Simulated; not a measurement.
**Ti started on a Sn site and a Te vacancy, 5.44 Å apart on the ideal sites in rocksalt SnTe, 63 atoms, charge 0**

All numbers come from an electronic-structure code (PAW, plane waves, no spin–orbit coupling) at the single k point (¼, ¼, ¼) without its symmetry partners. The atoms were relaxed with PBEsol in a fixed cell; other functionals are single points on those atoms unless said otherwise. The valence top and gap of the host come from the perfect supercell at Γ, which can miss a band edge that doesn't fold there, PBEsol gap 0.17 eV, r²SCAN gap 0.02 eV.

Cell: a = 12.569 Å, b = 12.569 Å, c = 12.569 Å, α = 90.00°, β = 90.00°, γ = 90.00°.

Nearest atoms after relaxation, from the placed atom (for vacancies from the middle of the vacant sites): Te at 2.82 Å, Te at 2.84 Å, Te at 2.84 Å, Te at 2.87 Å, Te at 2.87 Å, Te at 2.88 Å.

Chemical potentials μ are those of reference phases of the elements at zero temperature by the same functional (the usual solids, diamond for C, grey Sn, and the molecules H2, N2, O2, F2, Cl2, Br2 and S8).

```tsv
functional	E(defect) − E(host) − Σ nμ + q·E_VBM (eV)	monopole (eV)	alignment (eV)	formation energy at E_F = VBM (eV)	moment (μB)	wall time, shared host
PBEsol	1.22	0.00	0.00	1.22	0 (no spin)	42 s on NVIDIA H100 (relaxation)
r²SCAN	0.50	0.00	0.00	0.50	0 (no spin)	13 s on NVIDIA H100
```

r²SCAN one-electron levels near the gap (the ten most localised at most), from the host's valence top:

```csv
level (eV),spin,filling,atoms sharing it,element of the atom with most weight
-0.21,both,0.00,14.2,Ti
-0.05,both,0.00,3.4,Ti
0.05,both,0.00,2.9,Ti
0.06,both,0.00,3.7,Ti
```

The runs had no spin polarisation though PBEsol leaves holes or close levels at the Fermi level; a state of higher spin may be lower.

All elements are taken at their own reference at once; growth conditions shift these energies, within the limits that competing phases set.

One k point and a cell of this size can leave errors of several tenths of an eV in such numbers.
